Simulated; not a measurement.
## linear Ir-K chain: one chain at several levels of theory

Wanted: the relaxed geometry and the open channels of the linear Ir-K chain, by several methods.

Main program and level: unnamed code; DFT PBE, plane waves, PAW; relaxation of a chain's period, in the first sound run; inputs show where later runs differ.

### 1. The structure

The cell holds 2 atoms: 1 Ir and 1 K. Cell: a = 7.500 Å, b = 7.500 Å, c = 6.674 Å, α = 90.0°, β = 90.0°, γ = 90.0°. Vacuum lies along a and b. The structure's axis is c.

### 2. Relaxing the period, level PBE, cutoff 420 eV

Band widths follow the bond lengths, so the chain is relaxed first. The atoms and the third cell vector are free; the box across stays fixed as vacuum. Moments are seeded so that a magnetic state can form if it lies lower. A Fermi-Dirac smearing is set since the result may be a metal. The pressure printed is a third of the stress's trace over the whole box, vacuum included; only the stress along the axis is relaxed.

input.yaml reads:

```yaml
crystal:
  lattice:
    - [7.5, 0.0, 0.0]
    - [0.0, 7.5, 0.0]
    - [0.0, 0.0, 6.6736]
  atoms:
    - { symbol: Ir, position: [0.5, 0.5, 0.0], spin: 1.0 }
    - { symbol: K, position: [0.5, 0.5, 0.5], spin: 0.5 }
magnetization:
  spin_polarized: true
kpoints:
  mp_grid: { grid: [1, 1, 12] }
scf:
  occupations: { method: fermi_dirac, width: 0.05 }
hamiltonian:
  xc: pbe
relax:
  cell: { fix: [a, b, alpha, beta, gamma] }
  max_steps: 60
```

Launch:

```sh
dft run input.yaml --threads 4 --pin off --max-ram 8192MiB --backend cpu --events-out ev --progress --plain --runs-dir out
```

Numbers of over 12 decimals in the logs are rounded to 6 here.

Log:

```text
Engine: dft, aarch64-unknown-linux-gnu
Pseudopotentials: kind: paw
Pseudopotential: Ir, paw, valence charge 17, recommended cutoff 420 eV (normal), Ir.paw
Pseudopotential: K, paw, valence charge 9, recommended cutoff 420 eV (normal), K.paw
Functional definition: PBE
  parameter kappa = 0.804
  parameter beta = 0.066725
  exchange = pbe_x(kappa = kappa, mu = beta*pi^2/3)
  correlation = pbe_c(beta = beta)
Crystal: 2 atoms, lattice volume = 375.390 Å³
Basis set: ecut = 420 eV, 7351 PW (Γ), exchange–correlation on 108×108×90 points (8 copies of the dense FFT grid, shifted against one another)
Bands: 18, of which v1, the nominal top of the filled ones, is band 13 counted from 1 (12 counted from 0)
Symmetry: 16 space group operations
Space group: P4/mmm (ITA 123), of the structure as read, at distance tolerance 7.2e-5 Å
Magnetic group: BNS 123.339 (UNI 999), of the structure as read, at distance tolerance 7.2e-5 Å
k-points: 7 of 12
Non-local potential: Ir, projectors of the file, l = 0: 3, l = 1: 2, l = 2: 2, l = 3: 1
Non-local potential: K, projectors of the file, l = 0: 3, l = 1: 2, l = 2: 2
PAW form: soft (Blöchl's): semilocal exchange-correlation on the pseudo side does not see the compensation charge
PAW one-centre angular grid: Ir, 590 points (default); XC on 64 Gauss nodes
PAW one-centre angular grid: K, 110 points (default); XC on 64 Gauss nodes
Initial density: superposition of atomic densities (neutral atoms: chi_scale 0, normalization atom)
Starting moments: Σ|m| = 1.5 μB on 2 of 2 sites
Initial wavefunctions: pseudopotential atomic-orbital guess
Functional: x = pbe(κ = 0.804, μ = 0.219515), c = pbe(β = 0.066725)
SCF iter   1: F=—  HF=-13466.978175 eV  |F-HF|=—  |Δ(HF+E_count)|=         —  Δρ=1.66e-2 (↑1.66e-2 ↓3.70e-3)  dr2=3.43e0  dr2_m=2.50e-1  M=1.895 μB ∫|m|=1.903 μB  β_m=0.30  ethr=3.10e-3  ⟨swp⟩=5.9  Hψ=1291  notcnv=0
Mixer restart at iter 1: flushing history
preconditioner: auto → LDOS  [metal: Δε(μ)=0.008 eV  Ē_g=4.211 eV  σ=0.050 eV  W_gap=0.04  n_scr=30 (ndim 8)  ℏωp=6.1 eV  f_vac=0.595  D(μ)=24.20/eV (n_scr^D=254)]
spin=Collinear: LDOS preconditioning applied to the charge; magnetization (m = ρ↑ − ρ↓) channel mixes plain (no charge-response kernel on spin).
SCF iter   2: F=—  HF=-13467.126410 eV  |F-HF|=—  |Δ(HF+E_count)|=   1.48e-1  Δρ=1.03e-2 (↑1.03e-2 ↓3.76e-3)  dr2=1.65e0  dr2_m=1.00e-1  M=1.810 μB ∫|m|=1.821 μB  β_m=0.62  ethr=3.10e-3  ⟨swp⟩=2.7  Hψ=521  notcnv=0
SCF iter   3: F=—  HF=-13467.754153 eV  |F-HF|=—  |Δ(HF+E_count)|=   6.28e-1  Δρ=8.07e-3 (↑1.53e-3 ↓8.07e-3)  dr2=1.33e-1  dr2_m=6.18e-2  M=2.000 μB ∫|m|=2.054 μB  β_m=0.68  ethr=3.10e-3  ⟨swp⟩=3.8  Hψ=460  notcnv=0
SCF iter   4: F=—  HF=-13468.092078 eV  |F-HF|=—  |Δ(HF+E_count)|=         —  Δρ=1.42e-2 (↑8.77e-4 ↓1.42e-2)  dr2=1.86e-1  dr2_m=1.80e-1  M=2.000 μB ∫|m|=2.081 μB  β_m=1.00  ethr=5.10e-4  ⟨swp⟩=2.6  Hψ=497  notcnv=0
Mixer restart at iter 4: flushing history
SCF iter   5: F=—  HF=-13468.021086 eV  |F-HF|=—  |Δ(HF+E_count)|=   7.10e-2  Δρ=1.58e-3 (↑1.58e-3 ↓1.50e-3)  dr2=2.86e-2  dr2_m=4.19e-3  M=2.000 μB ∫|m|=2.092 μB  β_m=0.68  ethr=1.92e-4  ⟨swp⟩=3.0  Hψ=541  notcnv=0
SCF iter   6: F=—  HF=-13468.024442 eV  |F-HF|=—  |Δ(HF+E_count)|=   3.36e-3  Δρ=8.15e-4 (↑5.17e-4 ↓8.15e-4)  dr2=1.53e-3  dr2_m=1.10e-3  M=2.000 μB ∫|m|=2.098 μB  β_m=0.68  ethr=1.10e-4  ⟨swp⟩=2.0  Hψ=504  notcnv=0
SCF iter   7: F=—  HF=-13468.026267 eV  |F-HF|=—  |Δ(HF+E_count)|=   1.82e-3  Δρ=3.78e-4 (↑2.19e-4 ↓3.78e-4)  dr2=1.71e-4  dr2_m=2.77e-4  M=2.000 μB ∫|m|=2.099 μB  β_m=0.84  ethr=5.90e-6  ⟨swp⟩=2.0  Hψ=496  notcnv=0
SCF iter   8: F=—  HF=-13468.026892 eV  |F-HF|=—  |Δ(HF+E_count)|=   6.25e-4  Δρ=7.87e-5 (↑3.70e-5 ↓7.87e-5)  dr2=2.13e-5  dr2_m=8.73e-6  M=2.000 μB ∫|m|=2.101 μB  β_m=0.83  ethr=6.56e-7  ⟨swp⟩=2.0  Hψ=500  notcnv=0
SCF iter   9: F=—  HF=-13468.026917 eV  |F-HF|=—  |Δ(HF+E_count)|=   2.50e-5  Δρ=1.51e-5 (↑1.28e-5 ↓1.51e-5)  dr2=1.60e-6  dr2_m=4.06e-7  M=2.000 μB ∫|m|=2.101 μB  β_m=0.91  ethr=8.19e-8  ⟨swp⟩=2.0  Hψ=397  notcnv=0
SCF iter  10: F=—  HF=-13468.026918 eV  |F-HF|=—  |Δ(HF+E_count)|=   8.28e-7  Δρ=6.85e-6 (↑2.55e-6 ↓6.85e-6)  dr2=2.62e-7  dr2_m=3.52e-8  M=2.000 μB ∫|m|=2.101 μB  β_m=0.87  ethr=6.14e-9  ⟨swp⟩=2.5  Hψ=417  notcnv=0
SCF iter  11: F=—  HF=-13468.026918 eV  |F-HF|=—  |Δ(HF+E_count)|=   8.94e-8  Δρ=1.30e-6 (↑7.13e-7 ↓1.30e-6)  dr2=8.78e-9  dr2_m=1.31e-9  M=2.000 μB ∫|m|=2.101 μB  β_m=0.81  ethr=1.01e-9  ⟨swp⟩=2.0  Hψ=371  notcnv=0
SCF iter  12: F=-13468.026918 eV  HF=-13468.026918 eV  |F-HF|=1.15e-9  |Δ(HF+E_count)|=   4.97e-9  Δρ=2.16e-7 (↑1.63e-7 ↓2.16e-7)  dr2=2.26e-10  dr2_m=3.83e-11  M=2.000 μB ∫|m|=2.101 μB  ethr=3.38e-11  ⟨swp⟩=2.0  Hψ=746  notcnv=0
SCF 1 converged in 12 iterations: F = -13468.026918 eV  dr2 = 2.26e-10
  greatest PAW one-centre occupation: 1.003 electrons in one spin orbital (limit 2), on the Ir atom at site 0 (counted from 0), in its partial waves of l = 1
relax step   1: F+E_penalty+E_count = -13468.02691765 eV  Δ(F+E_penalty+E_count) = +0.000e0 eV  max|allowed force component| = 1.262e-29 eV/Å  Δτ_max = 0.0000 Å  P = -0.328 GPa  Ω = 375.390 Å³  fix = [a, b, alpha, beta, gamma]  reactions: a -0.115, b -0.115 GPa  (12 SCF iters, dr2 threshold 1.00e-7 eV, accepted)
Crystal: 2 atoms, lattice volume = 370.361 Å³
Basis set: ecut = 420 eV, 7247 PW (Γ), exchange–correlation on 108×108×90 points (8 copies of the dense FFT grid, shifted against one another)
Initial density: handed on by an earlier stage of this run
Starting moments: Σ|m| = 1.5 μB on 2 of 2 sites; this step starts from the density that it was given
Initial wavefunctions: those handed on with the density
iter 1 solved again at ethr=4.08e-6 eV; its pass at ethr=3.10e-3 eV (dr2=1.06e-3 eV) is discarded
SCF iter   1: F=—  HF=-13468.048715 eV  |F-HF|=—  |Δ(HF+E_count)|=         —  Δρ=5.10e-4 (↑2.31e-4 ↓5.10e-4)  dr2=1.11e-3  dr2_m=2.50e-4  M=2.000 μB ∫|m|=2.096 μB  β_m=0.65  ethr=4.08e-6  ⟨swp⟩=2.0  Hψ=1534  notcnv=0
preconditioner: auto → Resta (q_TF=auto, 1.752 Å⁻¹)  ε∞=4.3  [insulator: Δε(μ)=0.389 eV  Ē_g=3.383 eV  σ=0.050 eV  W_gap=0.96  n_scr=30 (ndim 8)  ℏωp=6.1 eV  f_vac=0.692  D(μ)=0.54/eV (n_scr^D=0)  ε∞_Penn≈4.3  vacuum switching on, ρ_ref=8.3e-4 e/Å³]
spin=Collinear: Resta preconditioning applied to the charge; magnetization (m = ρ↑ − ρ↓) channel mixes plain (no charge-response kernel on spin).
SCF iter   2: F=—  HF=-13468.048606 eV  |F-HF|=—  |Δ(HF+E_count)|=   1.09e-4  Δρ=1.65e-4 (↑1.01e-4 ↓1.65e-4)  dr2=1.61e-4  dr2_m=3.52e-5  M=2.000 μB ∫|m|=2.097 μB  β_m=0.62  ethr=4.08e-6  ⟨swp⟩=2.1  Hψ=349  notcnv=0
[...]
Basis set: ecut = 420 eV, 6909 PW (Γ), exchange–correlation on 108×108×90 points (8 copies of the dense FFT grid, shifted against one another)
iter 1 solved again at ethr=5.91e-5 eV; its pass at ethr=3.10e-3 eV (dr2=1.54e-2 eV) is discarded
SCF iter   1: F=—  HF=-13468.085367 eV  |F-HF|=—  |Δ(HF+E_count)|=         —  Δρ=1.99e-3 (↑9.05e-4 ↓1.99e-3)  dr2=1.57e-2  dr2_m=3.59e-3  M=2.000 μB ∫|m|=2.080 μB  β_m=0.30  ethr=5.91e-5  ⟨swp⟩=1.0  Hψ=1639  notcnv=0
preconditioner: auto → Resta (q_TF=auto, 1.767 Å⁻¹)  ε∞=4.2  [insulator: Δε(μ)=0.298 eV  Ē_g=3.492 eV  σ=0.050 eV  W_gap=0.90  n_scr=30 (ndim 8)  ℏωp=6.3 eV  f_vac=0.689  D(μ)=1.15/eV (n_scr^D=0)  ε∞_Penn≈4.2  vacuum switching on, ρ_ref=8.8e-4 e/Å³]
spin=Collinear: Resta preconditioning applied to the charge; magnetization (m = ρ↑ − ρ↓) channel mixes plain (no charge-response kernel on spin).
SCF iter   2: F=—  HF=-13468.086022 eV  |F-HF|=—  |Δ(HF+E_count)|=   6.55e-4  Δρ=1.32e-3 (↑6.58e-4 ↓1.32e-3)  dr2=7.47e-3  dr2_m=1.73e-3  M=2.000 μB ∫|m|=2.082 μB  β_m=0.61  ethr=5.91e-5  ⟨swp⟩=2.0  Hψ=269  notcnv=0
SCF iter   3: F=—  HF=-13468.086901 eV  |F-HF|=—  |Δ(HF+E_count)|=   8.79e-4  Δρ=3.30e-4 (↑9.81e-5 ↓3.30e-4)  dr2=3.44e-4  dr2_m=9.06e-5  M=2.000 μB ∫|m|=2.088 μB  β_m=0.81  ethr=2.87e-5  ⟨swp⟩=2.3  Hψ=467  notcnv=0
SCF iter   4: F=—  HF=-13468.087300 eV  |F-HF|=—  |Δ(HF+E_count)|=   3.99e-4  Δρ=1.05e-4 (↑5.09e-5 ↓1.05e-4)  dr2=5.60e-5  dr2_m=1.22e-5  M=2.000 μB ∫|m|=2.089 μB  β_m=0.87  ethr=1.32e-6  ⟨swp⟩=2.0  Hψ=457  notcnv=0
SCF iter   5: F=—  HF=-13468.087399 eV  |F-HF|=—  |Δ(HF+E_count)|=   9.90e-5  Δρ=4.37e-5 (↑3.41e-5 ↓4.37e-5)  dr2=1.30e-5  dr2_m=2.71e-6  M=2.000 μB ∫|m|=2.090 μB  β_m=0.88  ethr=2.16e-7  ⟨swp⟩=2.0  Hψ=464  notcnv=0
SCF iter   6: F=—  HF=-13468.087401 eV  |F-HF|=—  |Δ(HF+E_count)|=   1.85e-6  Δρ=1.09e-5 (↑4.85e-6 ↓1.09e-5)  dr2=1.23e-6  dr2_m=7.19e-8  M=2.000 μB ∫|m|=2.090 μB  β_m=0.92  ethr=5.02e-8  ⟨swp⟩=2.0  Hψ=357  notcnv=0
SCF iter   7: F=—  HF=-13468.087401 eV  |F-HF|=—  |Δ(HF+E_count)|=   6.72e-7  Δρ=1.85e-6 (↑1.19e-6 ↓1.85e-6)  dr2=5.32e-8  dr2_m=2.74e-9  M=2.000 μB ∫|m|=2.090 μB  β_m=0.96  ethr=4.72e-9  ⟨swp⟩=2.0  Hψ=371  notcnv=0
SCF iter   8: F=-13468.087401 eV  HF=-13468.087401 eV  |F-HF|=4.71e-10  |Δ(HF+E_count)|=   1.36e-8  Δρ=2.83e-7 (↑2.31e-7 ↓2.83e-7)  dr2=1.21e-9  dr2_m=2.59e-11  M=2.000 μB ∫|m|=2.090 μB  ethr=2.05e-10  ⟨swp⟩=2.0  Hψ=761  notcnv=0
SCF 3 converged in 8 iterations: F = -13468.087401 eV  dr2 = 1.21e-9
relax step   3: F+E_penalty+E_count = -13468.08740146 eV  Δ(F+E_penalty+E_count) = -3.871e-2 eV  max|allowed force component| = 8.835e-29 eV/Å  Δτ_max = 0.0000 Å  P = -0.086 GPa  Ω = 352.061 Å³  energy of the carried Pulay correction = +5.772e-4 eV  fix = [a, b, alpha, beta, gamma]  reactions: a -0.129, b -0.129 GPa  (8 SCF iters, dr2 threshold 2.00e-7 eV, accepted)
Initial wavefunctions: pseudopotential atomic-orbital guess (no wavefunctions were taken with the density)
iter 1 solved again at ethr=3.92e-7 eV; its pass at ethr=3.10e-3 eV (dr2=1.02e-4 eV) is discarded
SCF iter   1: F=—  HF=-13468.086925 eV  |F-HF|=—  |Δ(HF+E_count)|=         —  Δρ=3.44e-5 (↑3.44e-5 ↓2.68e-5)  dr2=1.83e-6  dr2_m=7.40e-7  M=2.000 μB ∫|m|=2.090 μB  β_m=0.65  ethr=3.92e-7  ⟨swp⟩=3.1  Hψ=2026  notcnv=0
preconditioner: auto → Resta (q_TF=auto, 1.767 Å⁻¹)  ε∞=4.1  [insulator: Δε(μ)=0.373 eV  Ē_g=3.534 eV  σ=0.050 eV  W_gap=0.95  n_scr=30 (ndim 8)  ℏωp=6.3 eV  f_vac=0.694  D(μ)=0.56/eV (n_scr^D=0)  ε∞_Penn≈4.1  vacuum switching on, ρ_ref=9.1e-4 e/Å³]
spin=Collinear: Resta preconditioning applied to the charge; magnetization (m = ρ↑ − ρ↓) channel mixes plain (no charge-response kernel on spin).
SCF iter   2: F=—  HF=-13468.086721 eV  |F-HF|=—  |Δ(HF+E_count)|=   2.04e-4  Δρ=1.28e-5 (↑1.28e-5 ↓9.01e-6)  dr2=3.02e-7  dr2_m=1.03e-7  M=2.000 μB ∫|m|=2.090 μB  β_m=0.57  ethr=7.05e-9  ⟨swp⟩=2.0  Hψ=434  notcnv=0
SCF iter   3: F=—  HF=-13468.086722 eV  |F-HF|=—  |Δ(HF+E_count)|=   9.97e-7  Δρ=4.62e-6 (↑4.62e-6 ↓3.42e-6)  dr2=3.66e-8  dr2_m=1.41e-8  M=2.000 μB ∫|m|=2.090 μB  β_m=0.63  ethr=1.16e-9  ⟨swp⟩=2.0  Hψ=322  notcnv=0
SCF iter   4: F=—  HF=-13468.086722 eV  |F-HF|=—  |Δ(HF+E_count)|=   6.91e-8  Δρ=1.67e-6 (↑1.17e-6 ↓1.67e-6)  dr2=1.17e-8  dr2_m=3.03e-9  M=2.000 μB ∫|m|=2.090 μB  β_m=0.82  ethr=1.41e-10  ⟨swp⟩=2.1  Hψ=389  notcnv=0
SCF iter   5: F=—  HF=-13468.086722 eV  |F-HF|=—  |Δ(HF+E_count)|=   7.46e-9  Δρ=4.63e-7 (↑2.86e-7 ↓4.63e-7)  dr2=1.31e-9  dr2_m=2.27e-10  M=2.000 μB ∫|m|=2.090 μB  β_m=0.91  ethr=4.50e-11  ⟨swp⟩=2.0  Hψ=336  notcnv=0
SCF iter   6: F=—  HF=-13468.086722 eV  |F-HF|=—  |Δ(HF+E_count)|=   2.67e-9  Δρ=5.09e-8 (↑4.34e-8 ↓5.09e-8)  dr2=4.87e-11  dr2_m=1.58e-12  M=2.000 μB ∫|m|=2.090 μB  β_m=0.94  ethr=5.05e-12  ⟨swp⟩=2.5  Hψ=396  notcnv=0
SCF iter   7: F=-13468.086722 eV  HF=-13468.086722 eV  |F-HF|=9.09e-12  |Δ(HF+E_count)|=  1.46e-11  Δρ=2.84e-8 (↑7.29e-9 ↓2.84e-8)  dr2=3.43e-12  dr2_m=7.86e-13  M=2.000 μB ∫|m|=2.090 μB  ethr=1.00e-12  ⟨swp⟩=4.0  Hψ=1032  notcnv=0
SCF 4 converged in 7 iterations: F = -13468.086722 eV  dr2 = 3.43e-12
relax step   4: F+E_penalty+E_count = -13468.08672192 eV  Δ(F+E_penalty+E_count) = +6.795e-4 eV  max|allowed force component| = 1.136e-28 eV/Å  Δτ_max = 0.0000 Å  P = -0.085 GPa  Ω = 352.061 Å³  fix = [a, b, alpha, beta, gamma]  reactions: a -0.128, b -0.128 GPa  stress off target by 1.76e-3 GPa on what of the cell is left free  SCF on the basis re-selected at this cell (its energy is not comparable with the rows above)  (7 SCF iters)
basis re-selected at this cell: Δ(F+E_penalty+E_count) = +6.795e-4 eV, ΔP = +0.001 GPa vs the last step (what re-selecting the basis moved, of the pressure what is left beyond the Pulay correction that the steps carried, after the strain that the cell walked since its last selection, with what the two solves' SCF thresholds leave and, on support functions, any second-order correction that the steps lacked; it is no m [...]
SCF converged after 7 iterations
Magnetization: 2.0000 μB (14.0000 up, 12.0000 down)
Absolute magnetization: 2.0901 μB (∫|ρ↑−ρ↓|, with the PAW one-centre terms)
Spin contamination: 0.0072 ħ² per cell (⟨S²⟩ above its minimum at these occupations)
Per-site moments (μB) at R_I (Å): [(1.794994, 1.290889), (0.000911331, 1.290889)]
Free energy (F): -13468.086722 eV
Harris-Foulkes:  -13468.086722 eV  (|F-HF|=9.09e-12)
Internal energy: -13468.079334 eV  (E = F + TS)
E sigma→0 (E₀):  -13468.083028 eV
Entropy (-TS):   -0.007388 eV (-3.694 meV/atom)
Fermi energy:    -1.695807 eV
--- Per-component energies (eV) ---
  E_band       = -669.564820
  E_kinetic    = 872.885518
  E_local      = -5220.345210  (includes V_loc(G=0)·N_el)
  E_nonlocal   = 91.521897
  E_hartree    = 2153.534610
  E_xc         = -397.713406
  E_vxc        = -457.206258  (∫ρ·V_xc dr)
  E_paw        = -10007.052847  (= ΣΔE_a)
  E_vpaw       = -263.490035  (= ΣTr[D̂ρ^β])
  E_aug_tail   = 0.000061  (compensation charges beyond the density's cutoff)
  E_ewald      = -960.909958
  E_smearing   = -0.007388  (= −TS)
  E_closure    = -0.000000  (closes the sum)
  Σ components = -13468.086722   (vs F -13468.086722, Δ=0.00e0)
--- Forces (eV/Å), atoms counted from 1 ---
  atom   1  Ir     0.00000000     0.00000000     0.00000000
  atom   2  K      0.00000000     0.00000000     0.00000000
  max |Σ_I F_I| component: 2.27e-28 eV/Å
--- Stress (GPa, compression-positive) ---
       -0.128073       0.000000       0.000000
        0.000000      -0.128073       0.000000
        0.000000       0.000000       0.001759
  P = ⅓ Tr σ = -0.0848 GPa (-0.848 kbar)
--- Relaxed structure (3 steps of the walk, 3 accepted, 1 SCFs on fresh bases) ---
  F+E_penalty+E_count = -13468.08672192 eV   max|allowed force component| = 1.136e-28 eV/Å   (the final SCF, on the basis selected at the relaxed cell)
  cell:  # Å, volume = 352.0607 Å³
    - [7.5, 0.0, 0.0]
    - [0.0, 7.5, 0.0]
    - [0.0, 0.0, 6.258856]
  atoms:
    - { symbol: Ir, position: [0.5, 0.5, 0.0] }
    - { symbol: K, position: [0.5, 0.5, 0.5] }
```

Run time: 14 s. Hardware: 4 threads of Arm Neoverse N1, shared host; peak memory 0.61 GiB.

Relaxation path:

```csv
step,energy less that of the first step (eV),largest force component (eV/Å),pressure (GPa),volume (Å³)
1,0.0000,0.0000,-0.33,375.39
2,-0.0218,0.0000,-0.29,370.36
3,-0.0605,0.0000,-0.09,352.06
4*,-0.0598,0.0000,-0.08,352.06
```

Relaxation steps marked * repeat the geometry before them on a plane-wave basis chosen anew for their cell, so energy and pressure can jump there.

Forces are held to the 16 operations that the run works with; a distortion that breaks them can't arise in this run.

```csv
cell as run,before,after,change
c (Å),6.674,6.259,-6.2 %
```

The relaxed structure:

```cif
data_structure
_symmetry_space_group_name_H-M 'P 1'
_symmetry_Int_Tables_number 1
_cell_length_a 7.5000
_cell_length_b 7.5000
_cell_length_c 6.2589
_cell_angle_alpha 90.000
_cell_angle_beta 90.000
_cell_angle_gamma 90.000
_cell_volume 352.06
loop_
_atom_site_label
_atom_site_type_symbol
_atom_site_fract_x
_atom_site_fract_y
_atom_site_fract_z
_atom_site_occupancy
Ir1 Ir 0.50000 0.50000 0.00000 1
K2 K 0.50000 0.50000 0.50000 1
```

Numbers from this step:

```
energy at zero smearing    : -13468.0830 eV
total moment               : 2.000 μB
absolute moment            : 2.090 μB
cell length along the wire : 6.259 Å
```

Site moment by atom:

```csv
atom,site moment (μB)
Ir1,1.79
K2,0.00
```

The cell's length comes to 6.259 Å with an absolute moment of 2.09 μB a cell.

(Continued in part 2 of 4.)

[Logs are printed without paths, hosts, clocks, repeated set-up lines and the standing remarks that a program may print on its own settings, such as how far it seeks lower states.]

[Hosts, paths, dates, database ids (printed as entryN), source tags and the programs' standing remarks are cut or masked in the printed files.]
